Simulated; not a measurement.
# GeSe: a single-point run

The task is a single-point run on GeSe. The structure is shown as the input types it. The cell is built on a prototype (rocksalt) and needn't be the phase found in nature.

Computed with an electronic-structure code (density functional or hybrid calculation with the settings of its input, plane waves (as first typed), unless a step's input says otherwise).

5 further runs of the same task are left out: 1 for a known fault of the program, 4 that didn't finish.

## Step 1: Starting point

The structure is cubic, space group Fm-3m (No. 225). Conventional cell: a = 5.622 Å, b = 5.622 Å, c = 5.622 Å, α = 90.00°, β = 90.00°, γ = 90.00°. Around Ge (site symmetry m-3m) lie 6 Se at 2.81 Å. Se (site symmetry m-3m) is surrounded by 6 Ge at 2.81 Å.

Coordinates:

```
Ge Se
1.0
     0.00000    2.81089    2.81089
     2.81089    0.00000    2.81089
     2.81089    2.81089    0.00000
Ge Se
1 1
Direct
  0.00000 0.00000 0.00000
  0.50000 0.50000 0.50000
```

## Step 2: Input and run

File input.yaml:

```yaml
crystal:
  lattice:
    - [0.0, 2.8108905636, 2.8108905636]
    - [2.8108905636, 0.0, 2.8108905636]
    - [2.8108905636, 2.8108905636, 0.0]
  atoms:
    - { symbol: Ge, position: [0.0, 0.0, 0.0] }
    - { symbol: Se, position: [0.5, 0.5, 0.5] }
kpoints:
  mp_grid: { grid: [6, 6, 6] }
hamiltonian:
  xc: pbesol
scf:
  occupations: { method: fermi_dirac, width: 0.02 }
  n_extra_bands: 4
  max_iter: 3
output:
  forces: true
  stress: true
  eigenvalues: true
```

Started as:

```
> dft run input.yaml --threads 4 --pin off --max-ram 3686MiB --backend cpu --events-out ev --progress --plain --runs-dir out
```

Q: Will this input give a usable result? If not, why, and what should change?

After 3 cycles the loop was ended unconverged. The density residual dr2 fell from 0.0013 to 3.7e-5 eV (threshold 1.0e-7) and was still falling. Nothing that it prints is a result.

Look at the input: scf.max_iter is 3. The run was allowed too few self-consistency cycles to reach its threshold.

What to do: delete scf.max_iter (the default then holds).

Time and hardware: of two timed runs behind this (inputs of 2 atoms; 1 unconverged or failed), the shorter lasted 0.85 s of wall time and the longer 1.6 s, on 4 threads (processor not recorded). The program was a development build.
